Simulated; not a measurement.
The calculation used an electronic-structure code, DFT PBE, scalar-relativistic, plane waves, PAW. All cells share a 420 eV cutoff and Γ-centred k meshes spaced at most about 0.3 Å⁻¹ (about 0.25 or finer for metals, 2π included). Collinear spin in cells that started with moments and kept them past the coarse steps, no spin elsewhere.

These are static total energies at zero pressure.

Two forms of CoW2 were relaxed alike.

A. (site moments Co 0.9 μB) Space group P-3m1 (No. 164), trigonal, a = 2.740 Å, c = 6.742 Å. Co has 6 W at 2.65 Å and 6 Co at 2.74 Å; W has 3 Co at 2.65 Å, 6 W at 2.74 Å and 3 W at 2.95 Å.

B. (site moments Co 0.4 (×2) μB) Space group P6_3/mmc (No. 194), hexagonal, a = 2.752 Å, c = 13.272 Å. Co has 6 W at 2.62 Å and 6 Co at 2.75 Å; around W lie 3 Co at 2.62 Å, 6 W at 2.75 Å and 3 W at 2.94 Å.

Question: Which is lower in energy, and by how much?

Answer: B is lower, by 26 meV/atom. A has Co and W ordered on fcc sites, space group P-3m1 (No. 164), 14.6 Å³/atom and no gap on its mesh; B has the 2H molybdenite type, space group P6_3/mmc (No. 194), 14.5 Å³/atom and no gap. Even the lower one lies +0.30 eV/atom against the reference forms of the elements (uncorrected), so neither is stable at this level. Both come from invented guesses.

Spin–orbit coupling, which can matter for W, is left out. The magnetic state reached may not be the lowest. Cells relaxed within their symmetry can be saddle points. Some types were kept out of the candidates beforehand, so the set may lack a known form.

Cost: of two of the runs behind this (PBE cell relaxation; inputs of 3 to 6 atoms), the shorter took 4.6 min of wall time and the longer 10 min, on one thread of Arm Neoverse V1. Launch command: `dft run input.yaml --threads 1 --pin off --max-ram 2560MiB --backend cpu --events-out ev --progress --plain --runs-dir out`. The hosts were shared, so the times are rough. The program was a development build.
